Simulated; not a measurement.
# VO2: two electronic states of one cell

An SCF can end in more than one state. Here VO2, a known structure type filled with other elements, at an estimated volume, is run from each state found earlier: which lies lowest, and what else changes?

Computed, not measured: unnamed code, DFT, r2SCAN, with U = 5.43 eV and J = 0.92 eV on V d, plane waves, PAW.

## (1) The cell

Symmetry: P4_2/mnm, No. 136, tetragonal system. The conventional cell has a = 4.679 Å, b = 4.679 Å, c = 2.716 Å, α = 90.00°, β = 90.00°, γ = 90.00°. Around V (site symmetry mmm) lie 6 O at 1.89 to 2.00 Å. Around O (site symmetry m2m) lie 3 V at 1.89 to 2.00 Å.

Its coordinates follow in the input file.

The states: A, V1 up, V2 down (collinear spin); B, V1 up, V2 up (collinear spin). Each run reads its own saved solution as saved_state.

## (2) State A: the run

input.yaml

```yaml
crystal:
  lattice:
    - [4.678703, 0.0, 0.0]
    - [0.0, 4.678703, 0.0]
    - [0.0, 0.0, 2.715738]
  atoms:
    - { symbol: V, position: [0.0, 0.0, 0.0], spin: 2.0 }
    - { symbol: V, position: [0.5, 0.5, 0.5], spin: -2.0 }
    - { symbol: O, position: [0.3018, 0.3018, 0.0] }
    - { symbol: O, position: [0.1982, 0.8018, 0.5] }
    - { symbol: O, position: [0.6982, 0.6982, 0.0] }
    - { symbol: O, position: [0.8018, 0.1982, 0.5] }
kpoints:
  mp_grid: { grid: [5, 5, 8], shift: [0, 0, 0] }
magnetization:
  spin_polarized: true
scf:
  occupations: { method: cold, width: 0.0299 }
  lower_state_search: "off"
  max_iter: 200
hamiltonian:
  pseudopotentials: { kind: paw }
  xc: r2scan
  hubbard:
    sites: [{ species: V, l: d, u: 5.43, j: 0.92 }]
    projectors: all-electron-ortho-atomic
basis:
  ecutwfc: 500
  fft_grid_basis: typed
output:
  forces: true
  stress: true
  eigenvalues: true
  bader: true
  populations: true
  elf: true
  write_potential: true
  volumetric_format: npy
  dos:
    e_range: [-12, 8]
    de: 0.05
    projected: { site_lists: { O: [O], V: [V] } }
checkpoint:
  read: saved_state
```

## (4) Run from state B

Changes to input.yaml since step 2:

```diff
@@ -5,5 +5,6 @@
     - [0.0, 0.0, 2.715738]
+  symmetry: { detect: false, time_reversal: true }
   atoms:
     - { symbol: V, position: [0.0, 0.0, 0.0], spin: 2.0 }
-    - { symbol: V, position: [0.5, 0.5, 0.5], spin: -2.0 }
+    - { symbol: V, position: [0.5, 0.5, 0.5], spin: 2.0 }
     - { symbol: O, position: [0.3018, 0.3018, 0.0] }
@@ -14,2 +15,16 @@
   mp_grid: { grid: [5, 5, 8], shift: [0, 0, 0] }
+  band_path:
+    path:
+      - [0.0, 0.0, 0.0]
+      - [0.0, 0.5, 0.0]
+      - [0.5, 0.5, 0.0]
+      - [0.0, 0.0, 0.0]
+      - [0.0, 0.0, 0.5]
+      - [0.0, 0.5, 0.5]
+      - [0.5, 0.5, 0.5]
+      - [0.0, 0.0, 0.5]
+      - [0.0, 0.5, 0.0]
+      - [0.0, 0.5, 0.5]
+      - [0.5, 0.5, 0.0]
+    npoints: 6
 magnetization:
```

(Steps that only read results are left out.)

Before running it: what results should come out? Wanted: for each run, free energy; largest site moment; size of the net moment; gap; pressure; largest force.

**Answer**, as computed:

```tsv
state	free energy (meV/atom)	largest site moment (μB)	size of the net moment (μB/cell)	gap (eV)	pressure (GPa)	largest force (eV/Å)	SCF cycles
A	9.6	0.76	0.00	0.29	7.2	0.11	12
B	0.0	0.87	2.00	half-metal	7.2	0.15	11
```

**Reading.** State B lies lowest, 9.6 meV per atom under state A. They differ in kind: A is gapped, B is a half-metal. On this mesh and smearing a half-metal can't be told from a magnetic semiconductor with a tiny gap. Every run converged, so convergence alone does not show that a state is the lowest.

Cost: of two timed runs behind this (inputs of 6 atoms), the shorter took 56 s of wall time and the longer 2.7 min, on one thread (processor not recorded). The program was a development build.
